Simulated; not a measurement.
# A defect in a wire: Al wire along [110], 5 atoms a period, Ag in place of one Al, part 2 of 5

Wanted: the relaxed defect and the transmission past it, beside the channels of the perfect wire.

DFT PBE, plane waves, PAW; relaxation of a wire's period (the session's first sound run).

So far. Step 2 (The relaxed wire): The cell's length comes to 2.570 Å with spin left out.

## 3. The perfect wire

This step: DFT PBE, plane waves, PAW; channels and complex bands of a perfect wire.

At the relaxed period the Bloch states of the perfect wire are found at each energy: those that move forward count the open channels, and those that decay describe how a disturbance dies away inside the wire itself. An energy step of 0.035 eV is under the 0.039 eV that the program asks for its thermal average at 300 K.

The input, input.yaml:

```yaml
crystal:
  lattice:
    - [10.84, 0.0, 0.0]
    - [0.0, 11.085, 0.0]
    - [0.0, 0.0, 2.5698969837]
  atoms:
    - { symbol: Al, position: [0.511281645, 0.425366948, 0.0] }
    - { symbol: Al, position: [0.301017347, 0.511561282, 0.5] }
    - { symbol: Al, position: [0.72529034, 0.352338964, 0.5] }
    - { symbol: Al, position: [0.683834267, 0.59695371, 0.5] }
    - { symbol: Al, position: [0.464923265, 0.67822164, 0.0] }
kpoints:
  mp_grid: { grid: [1, 1, 32] }
scf:
  occupations: { method: fermi_dirac, width: 0.05 }
hamiltonian:
  xc: pbe
output:
  transmission:
    e_range: [-1.26, 1.26]
    de: 0.035
    kmesh: [1, 1]
    reduced_basis: true
    leads: [[0, 0]]
basis:
  ecutwfc: "350 eV"
```

The run is started by

```
$ dft run input.yaml --threads 4 --pin off --max-ram 16384MiB --backend cpu --events-out ev --progress --plain --runs-dir out
```

Numbers of over 12 decimals in the logs are rounded to 6 here.

Output:

```text
Warning: basis.ecutwfc = 350 eV is below the records' recommended 420 eV, and the density's cutoff is lower with it unless basis.ecutrho_ratio is high enough to keep the records' density cutoff: compare with a run at a higher cutoff
[...]
Crystal: 5 atoms, lattice volume = 308.802 Å³
Basis set: ecut = 350 eV, 4535 PW (Γ)
Bands: 13, of which v1, the nominal top of the filled ones, is band 8 counted from 1 (7 counted from 0)
Symmetry: 2 space group operations
[...]
k-points: 17 of 32
[...]
SCF iter   1: F=—  HF=-2684.287608 eV  |F-HF|=—  |Δ(HF+E_count)|=         —  Δρ=1.71e-3  dr2=3.24e-2  ethr=1.77e-3  ⟨swp⟩=8.9  Hψ=1871  notcnv=0
[...]
SCF iter   7: F=-2684.286417 eV  HF=-2684.286417 eV  |F-HF|=3.33e-9  |Δ(HF+E_count)|=   4.87e-8  Δρ=1.36e-6  dr2=1.22e-8  ethr=6.67e-10  ⟨swp⟩=4.5  Hψ=785  notcnv=0
SCF 1 converged in 7 iterations: F = -2684.286417 eV  dr2 = 1.22e-8
[...]
transmission: 3 of 18 steps passed
transmission: 6 of 18 steps passed
[...]
transmission: 18 of 18 steps passed
SCF converged after 7 iterations
Free energy (F): -2684.286417 eV
[...]
Internal energy: -2684.261020 eV  (E = F + TS)
E sigma→0 (E₀):  -2684.273719 eV
Entropy (-TS):   -0.025397 eV (-5.079 meV/atom)
Fermi energy:    -0.874243 eV
[...]
--- Band table (eV; the first three rows and the last of 17) ---
  k-point 0: bands = [... 4 lower, -5.2367, -3.3035, -2.7989, -2.1228, -1.4098, 0.5285, 1.1034, 1.1964, ... 1 higher]
  k-point 1: bands = [... 4 lower, -5.2155, -3.2830, -2.7785, -2.1024, -1.3893, 0.5485, 1.1237, 1.2168, ... 1 higher]
  k-point 2: bands = [... 4 lower, -5.1519, -3.2214, -2.7172, -2.0415, -1.3280, 0.6083, 1.1847, 1.2777, ... 1 higher]
  k-point 16: bands = [... 4 lower, -2.4434, -2.0941, -0.0996, -0.0232, 0.0739, 0.3783, 1.8964, 2.0152, ... 1 higher]
--- Transmission ---
  basis      : 877 plane waves across, 3 finite elements along
  points     : 1, standing for a mesh of 1 x 1
  filling    : by the input's occupations and mesh, since the crystals that have channels conduct as metals do. If one of these is a semiconductor, that mesh has misplaced its level
  energies   : 73 from -1.260000 to 1.260000 eV about the Fermi level, 0.035000 eV apart; the leads are filled to 0.000000 eV, and channels, transmission and decay are at 0.000000 eV
  crystal 0  : Al5, at the sites [0, 0], period 2.5699 Å: whole cells are its period
    offset         : up to 0.0000 Å between an atom of the period and one for which it stands
    filled         : 16.6 meV over the level at which it is neutral
    channels       : 7.000000e0 a spin
    conductance    : 4.2151e14 S/m² at 300 K; may be off by some 0.0 % by where its bands' edges are placed, 1.1 % from the distance to neutral
```

It took 73 s on 4 threads of Arm Neoverse V1, shared host; peak memory 1 GiB.

This step gave:

* energy at zero smearing: -2684.2737 eV
* channels at the energy nearest the Fermi level, one spin: 7
* conductance of the lead as this run defines it: 6.537 G₀
* band gap: 0 eV

The open channels of the lead, one spin by energy, zero at the Fermi level:

energy (eV), open channels of the lead, one spin and a bar from the least value:
```
    -1.26       2.00 
    -1.19       4.00 ############
    -1.08       4.00 ############
    -1.01       4.00 ############
    -0.91       4.00 ############
    -0.84       4.00 ############
    -0.73       6.00 ########################
    -0.67       6.00 ########################
    -0.56       4.00 ############
    -0.49       5.00 ##################
    -0.39       5.00 ##################
    -0.32       5.00 ##################
    -0.21       5.00 ##################
    -0.14       3.00 ######
    -0.04       7.00 ##############################
     0.00       7.00 ##############################
     0.04       7.00 ##############################
     0.14       5.00 ##################
     0.21       5.00 ##################
     0.32       5.00 ##################
     0.39       7.00 ##############################
     0.49       3.00 ######
     0.56       5.00 ##################
     0.67       5.00 ##################
     0.73       5.00 ##################
     0.84       6.00 ########################
     0.91       3.00 ######
     1.01       4.00 ############
     1.08       6.00 ########################
     1.19       6.00 ########################
     1.26       5.00 ##################
```

The slowest values at each energy, most degenerate partners merged, listed up to 1.5 1/Å. The Im kz of the slowest decaying states by energy, zero at the Fermi level:

| energy (eV) | decay 1 (Å⁻¹) | decay 2 (Å⁻¹) | decay 3 (Å⁻¹) | decay 4 (Å⁻¹) |
| --- | --- | --- | --- | --- |
| -1.190 | 0.0332 | 0.0665 | 0.431 | 0.850 |
| -1.085 | 0.0480 | 0.0616 | 0.395 | 0.833 |
| -1.015 | 0.0534 | 0.0563 | 0.369 | 0.822 |
| -0.910 | 0.0436 | 0.0579 | 0.326 | 0.804 |
| -0.805 | 0.0141 | 0.0616 | 0.276 | 0.786 |
| -0.700 | 0.0708 | 0.215 | 0.767 | 0.861 |
| -0.595 | 0.0253 | 0.0786 | 0.128 | 0.748 |
| -0.490 | 0.0381 | 0.0836 | 0.729 | 0.827 |
| -0.385 | 0.0408 | 0.0863 | 0.709 | 0.810 |
| -0.315 | 0.0392 | 0.087 | 0.695 | 0.798 |
| -0.210 | 0.0315 | 0.0864 | 0.674 | 0.780 |
| -0.105 | 0.00437 | 0.00671 | 0.0840 | 0.652 |
| 0.000 | 0.0796 | 0.629 | 0.742 | 0.762 |
| 0.105 | 0.0213 | 0.0731 | 0.605 | 0.722 |
| 0.210 | 0.0273 | 0.0641 | 0.581 | 0.702 |
| 0.315 | 0.0219 | 0.0519 | 0.555 | 0.681 |
| 0.385 | 0.0411 | 0.537 | 0.667 | 0.688 |
| 0.490 | 0.00872 | 0.0190 | 0.0239 | 0.509 |
| 0.595 | 0.0251 | 0.0381 | 0.479 | 0.622 |
| 0.700 | 0.0225 | 0.0417 | 0.447 | 0.598 |
| 0.805 | 0.00566 | 0.0386 | 0.413 | 0.574 |
| 0.910 | 0.00309 | 0.0141 | 0.0257 | 0.375 |
| 1.015 | 0.00861 | 0.0120 | 0.0177 | 0.333 |
| 1.085 | 0.0207 | 0.0305 | 0.302 | 0.501 |
| 1.190 | 0.0163 | 0.0389 | 0.247 | 0.471 |

By hand: the program gives 4.2151 × 10^14 S/m² over the cell's cross-section of 120.16 Å² = 1.202 × 10^-18 m², so one cell conducts 5.065 × 10^-4 S. Divided by G0 = 2e²/h = 7.748 × 10^-5 S this is 6.54 G0, a resistance of 1.97 kΩ.

At the computed energy nearest the Fermi level there are 7 channels a spin, and the thermal average gives 6.54 G₀.

[end of part 2 of 5]

[Logs are printed without paths, hosts, clocks, repeated set-up lines and the standing remarks that a program may print on its own settings, such as how far it seeks lower states.]

[Hosts, paths, dates, database ids (printed as entryN), source tags and the programs' standing remarks are cut or masked in the printed files.]
